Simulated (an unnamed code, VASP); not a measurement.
MgSe in VASP and in the unnamed code

```
Mg Se
1.0
     4.15161    0.00000    0.00000
     0.00000    5.87126    0.00000
     0.00000    0.00000    4.15161
Mg Se
2 2
Direct
  0.00000 0.00000 0.99999
  0.50000 0.50000 0.49999
  0.50000 0.25000 0.99999
  0.00000 0.75000 0.49999
```

Alike in both runs: task single point; functional LDA; k mesh 6 × 4 × 6; occupations gaussian, width 0.02 eV; no spin polarisation.

|  | VASP | unnamed code |
| --- | --- | --- |
| version | VASP 6.6.1 | unnamed code |
| potentials or method | VASP PAW LDA potentials, release 64 (Mg, Se) | scalar-relativistic, plane waves, PAW |
| plane-wave cutoff (eV) | 520 | 420 |
| valence electrons in the cell | 16 | 52 |

|  | VASP | unnamed code | unnamed code less VASP |
| --- | --- | --- | --- |
| gap on the k mesh at the Fermi level (eV) | 2.57 | 2.55 | -0.019 |
| least direct gap on the mesh (eV) | 2.57 | 2.55 | -0.019 |
| pressure (GPa) | -0.1 | 0.0 | +0.15 |

The two sets of potentials don't hold the same shells in valence. The unnamed code warned: «pseudo_functional_mismatch».

How long it took:

|  | VASP | unnamed code |
| --- | --- | --- |
| wall time | not given | 4.2 s |
| run on | 1 core | 4 threads |
| processor | Intel Xeon Platinum 8488C (Sapphire Rapids) | Intel Xeon Platinum 8259CL (Skylake/Cascade Lake) |
| launch command | `mpirun -np 1 vasp_std > vasp.out` | `dft run input.yaml --threads 4 --pin off --max-ram 10240MiB --backend cpu --events-out ev --progress --plain --runs-dir out` |

Each run was timed once on a shared host, so it is rough. A run may also have computed things that aren't shown. The unnamed code was a development build. These times show the scale of the cost.
